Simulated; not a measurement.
## What a trial cell of Hf₃SnS₄ relaxes into

These are results of DFT PBE, scalar-relativistic, plane waves, PAW, not measurements. Cutoff 420 eV, Gaussian smearing, Γ-centred meshes. Cell and atoms relax first on a coarse mesh, the cell is then made exact in the group found at 0.06 to 0.08 Å, and last on a converged mesh; the steps can't lower the symmetry of their start. No spin polarisation.

The guess for Hf₃SnS₄ was proposed by analogy with related compounds (P-6m2, No. 187). Its size is a guess.

```
Hf Sn S
1.0
     7.30000    0.00000    0.00000
    -3.65000    6.32199    0.00000
     0.00000    0.00000    3.74000
Hf Sn S
3 1 4
Direct
  0.50000 0.50000 0.00000
  0.00000 0.50000 0.00000
  0.50000 0.00000 0.00000
  0.00000 0.00000 0.00000
  0.66667 0.83333 0.50000
  0.66667 0.33333 0.50000
  0.16667 0.33333 0.50000
  0.16667 0.83333 0.50000
```

Formation energies are uncorrected and refer to the elements' standard structures at the same level. The references include grey tin.

Problem. What does it relax into?

Solution. The symmetry stays P-6m2 (No. 187). The volume per atom shrinks by 12.2 %, from 21.6 to 18.9 Å³. The shortest distance goes from 2.82 Å (Hf–S and Sn–S) to 2.59 Å (Hf–S). Conventional cell: a = 7.077 Å, c = 3.493 Å. Around Hf lie 6 S at 2.59–2.74 Å, 6 Hf at 3.42–3.65 Å and 2 Sn at 3.54 Å; around Sn lie 6 S at 2.84 Å, 2 Sn at 3.49 Å and 6 Hf at 3.54 Å; S on a site of symmetry mm2 is surrounded by 4 Hf at 2.59 Å and 2 Sn at 2.84 Å; S on a site of symmetry -6m2 has 6 Hf at 2.74 Å.

```yaml
crystal:
  lattice:
    - [7.07685, 0.00000, 0.00000]
    - [-3.53843, 6.12873, 0.00000]
    - [0.00000, 0.00000, 3.49331]
  atoms:
    - { symbol: Hf, position: [0.49458, 0.50542, 0.00000] }
    - { symbol: Hf, position: [0.01084, 0.50542, 0.00000] }
    - { symbol: Hf, position: [0.49458, 0.98916, 0.00000] }
    - { symbol: Sn, position: [0.00000, 0.00000, 0.00000] }
    - { symbol: S, position: [0.63415, 0.81707, 0.50000] }
    - { symbol: S, position: [0.66667, 0.33333, 0.50000] }
    - { symbol: S, position: [0.18293, 0.36585, 0.50000] }
    - { symbol: S, position: [0.18293, 0.81707, 0.50000] }
```

Problem. Give its energy and gap.

Solution. The energy over the elements is −1.05 eV/atom and the gap on the 6×6×10 mesh of the 8-atom cell is 0 eV (a metal).

The last run used Gaussian smearing of 0.10 eV. Spin–orbit coupling, which can matter for Hf, is left out. The reference form of S is held partly by dispersion forces, which this level lacks. A structure relaxed within its symmetry needn't be a true minimum. Another cell of the same search, in P3m1, lies 166 meV/atom lower, so this cell isn't the stable form at this level.

Run times: 3 of the runs behind this (PBE cell relaxation; inputs of 8 atoms) took 28 s to 7.4 min of wall time each, on one thread of Intel Xeon at 2.7 GHz. Launch command: `dft run input.yaml --threads 1 --pin off --max-ram 2560MiB --backend cpu --events-out ev --progress --plain --runs-dir out`. The hosts were shared with other jobs. The program was a development build.
